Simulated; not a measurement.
Ligand exchange: C2H7NSi + C3H6O2 → C2H6OSi + C3H7NO

Gas-phase species: C2H7NSi `C=C[SiH2]N`, singlet; C3H6O2 (propionic acid) `CCC(=O)O`, singlet; C2H6OSi `C=C[SiH2]O`, singlet; C3H7NO (propionamide) `CCC(N)=O`, singlet. The partners trade NH2 for OH: Si–NH2 and C–OH bonds give way to Si–OH and C–NH2.

Shapes, held fixed at every level: PBE0-D4/def2-TZVP. Flexible molecules stand in one conformer, not always the lowest. Programs: an electronic-structure code. The zero-point and thermal change to 298 K, harmonic and unscaled (PBE0-D4/def2-TZVP), is +0.3 kJ/mol.

(1) Estimate ΔH(298 K) of this reaction.

Results:

(1) The highest level, CCSD(T)/CBS estimate, gives ΔH(298 K) = -39.7 kJ/mol; the levels span -42.6 to -37.4. The column of differences is taken from that level and isn't an error. No measured value is set beside it here. The CBS estimate extrapolates MP2 from def2-TZVPP and def2-QZVPP and adds CCSD(T) − MP2 in the triple-zeta set, cores frozen. Core time is wall time times threads, on shared x86 and Arm servers, and rough.

| level | kind | ΔH(298 K) (kJ/mol) | less CCSD(T)/CBS estimate | core time (sum over the molecules) |
| --- | --- | --- | --- | --- |
| HF/def2-TZVPP | Hartree–Fock | -41.5 | -1.8 | – |
| PBE-D4/def2-TZVPP | GGA | -37.4 | +2.3 | 40 s |
| BHLYP-D4/def2-TZVPP | global hybrid | -42.6 | -2.9 | 45 s |
| PBE0-D4/def2-TZVPP | global hybrid | -38.4 | +1.3 | 41 s |
| wB97M-V/def2-TZVPP | range-separated hybrid | -37.6 | +2.1 | 2.8 min |
| wB97X-V/def2-TZVPP | range-separated hybrid | -37.9 | +1.8 | 2 min |
| B2PLYP/def2-TZVPP | double hybrid | -41.2 | -1.5 | 79 s |
| CCSD(T)/CBS estimate | coupled cluster or CI | -39.7 | 0.0 | – |

Cost: 36 timed runs behind this (inputs of 10 to 12 atoms) took 2 s to 5.3 min of wall time each (median 9.5 s), on 2 to 4 threads of Arm Neoverse V1 (where recorded). Among them: PBE-D4/def2-TZVPP single point (4 runs), 2 to 6 s each; PBE0-D4/def2-TZVP vibrational analysis (4 runs), 1.8 to 5.3 min each. The times give a sense of scale, and aren't a controlled comparison. Some hosts were shared, so the times are rough. The program was a development build.
